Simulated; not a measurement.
## What relativity does to MnIr

```
Mn Ir
1.0
     2.65821    0.00000    0.00000
     0.00000    2.65821    0.00000
     0.00000    0.00000    3.65864
Mn Ir
1 1
Direct
  0.50000 0.50000 0.50000
  0.00000 0.00000 0.00000
```

The cell comes from a relaxation on PAW files under the same functional, begun from a database entry that needn't be the ground state.

All-electron LAPW under PBE, with a Γ-centred 15×15×11 k mesh, Fermi–Dirac smearing of 0.05 eV, spin-polarised from start moments Mn1 4 μB. The basis error target is 0.5 meV/atom. The same cell is solved at each level of relativity (Schrödinger's equation, the scalar-relativistic one), and each level may then relax the cell.

The elements are taken as Ir fcc, Mn AFM fct, each relaxed on PAW files under the same functional and computed by the same method as the compound; zero-point and thermal terms are left out. Formation energies keep the scalar-relativistic cells of compound and elements, so at the other levels neither side is at rest.

Antiferromagnetic order, which Cr and Mn prefer near zero pressure, wasn't tried. Other magnetic orders may lie lower.

Spin–orbit coupling wasn't run.

| level | P at the cell (GPa) | gap (eV) | ΔE(formation) at the fixed cells (eV/atom) | relaxed V (Å³/atom) |
| --- | --- | --- | --- | --- |
| scalar-relativistic | 0.04 | 0.00 | ? | 12.93 |
| non-relativistic | 23.8 | 0.00 | 0.008 | – |

Give the missing entry: row "scalar-relativistic", column "ΔE(formation) at the fixed cells (eV/atom)".

-0.161.

How do the Löwdin populations move when relativity is switched off?

Mn 4s 0.89 → 0.86, Ir 6s 1.04 → 0.89, Ir 5d 7.88 → 8.14 electrons an atom. The projections hold only the shells that the free atoms fill, so charge of other character is partly counted to these shells and partly left out.

Timing: 3 timed runs behind this (inputs of 2 atoms) took 3.8 to 5.4 min of wall time each, on one thread of Arm Neoverse V1. Launch command: `dft run input.yaml --threads 1 --pin off --max-ram 3072MiB --backend cpu --events-out ev --progress --plain --runs-dir out`. The hosts were shared with other jobs. The program was a development build.
